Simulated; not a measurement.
Computed with an electronic-structure code, DFT PBE, scalar-relativistic, plane waves, PAW. Settings: cutoff 420 eV, Γ-centred meshes spaced at most about 0.3 Å⁻¹, and about 0.25 Å⁻¹ or finer for metals (2π included), Gaussian smearing. No spin polarisation.

Each guess is relaxed in cell and atoms at zero pressure, on a coarse mesh first where it starts far from rest and then on a converged one. The steps can't lower the symmetry of the start, but it can rise. Energies are static (0 K, no zero-point motion).

Two unrelaxed guesses for MgCd3Se2:

A.

```yaml
crystal:
  lattice:
    - [3.57588, 0.00000, 0.00000]
    - [0.00000, 3.57588, 0.00000]
    - [0.00000, 0.00000, 10.69085]
  atoms:
    - { symbol: Mg, position: [0.00000, 0.00000, 0.00000] }
    - { symbol: Cd, position: [0.50000, 0.50000, 0.18374] }
    - { symbol: Cd, position: [0.50000, 0.50000, 0.50000] }
    - { symbol: Cd, position: [0.50000, 0.50000, 0.81626] }
    - { symbol: Se, position: [0.00000, 0.00000, 0.33426] }
    - { symbol: Se, position: [0.00000, 0.00000, 0.66574] }
```

B.

```yaml
crystal:
  lattice:
    - [4.65858, 0.00000, 0.00000]
    - [-2.32929, 4.03445, 0.00000]
    - [0.00000, 0.00000, 7.40345]
  atoms:
    - { symbol: Mg, position: [0.00000, 0.00000, 0.00000] }
    - { symbol: Cd, position: [0.51961, 0.48039, 0.00000] }
    - { symbol: Cd, position: [0.51961, 0.03921, 0.00000] }
    - { symbol: Cd, position: [0.96079, 0.48039, 0.00000] }
    - { symbol: Se, position: [0.00000, 0.00000, 0.75224] }
    - { symbol: Se, position: [0.00000, 0.00000, 0.24776] }
```

**Question.** Which guess leads to the lower structure, and by how much?

**Answer.** A ends lower, by 0.37 eV/atom. A: P4/mmm at 22.8 Å³/atom → P4/mmm at 26.1 Å³/atom; B: P-6m2 at 23.2 Å³/atom → P6/mmm at 37.2 Å³/atom. Counting Se atoms around Cd and Mg (those within 1.25 times the shortest such distance or 1.15 times the sum of covalent radii, 1.27 where that leaves under three; the shortest distance is added where it exceeds 1.18 times the sum of covalent radii; a slash parts the counts of unlike sites), the end of A has Mg 2, Cd 4/8 from 3.8 Å and the end of B has Mg 2, Cd 4 from 3.9 Å. The end of B holds Se–Se pairs (shortest 2.35 Å); in the end of A the shortest Se–Se distance is 3.95 Å. End of A. Conventional cell: a = 3.946 Å, c = 10.041 Å. Mg is surrounded by 2 Se at 2.50 Å and 8 Cd at 3.21 Å; around Cd on a site of symmetry 4mm lie 4 Se at 2.94 Å, 1 Cd at 3.16 Å, 4 Mg at 3.21 Å and 1 Cd at 3.44 Å; around Se lie 1 Mg at 2.50 Å, 4 Cd at 2.94 Å and 4 Cd at 3.76 Å; 1 more site not described. End of B. Conventional cell: a = 5.880 Å, c = 7.448 Å. Around Mg lie 2 Se at 2.55 Å and 6 Cd at 2.94 Å; Cd is surrounded by 4 Cd at 2.94 Å and 2 Mg at 2.94 Å; around Se lie 1 Se at 2.35 Å and 1 Mg at 2.55 Å.

Ends held by symmetry can be saddle points. Neither end is the lowest form computed: that has space group P-3m1 (No. 164) and lies 243 meV/atom below the better end. Some candidate types were left out of the draw beforehand, so a known form may be missing.
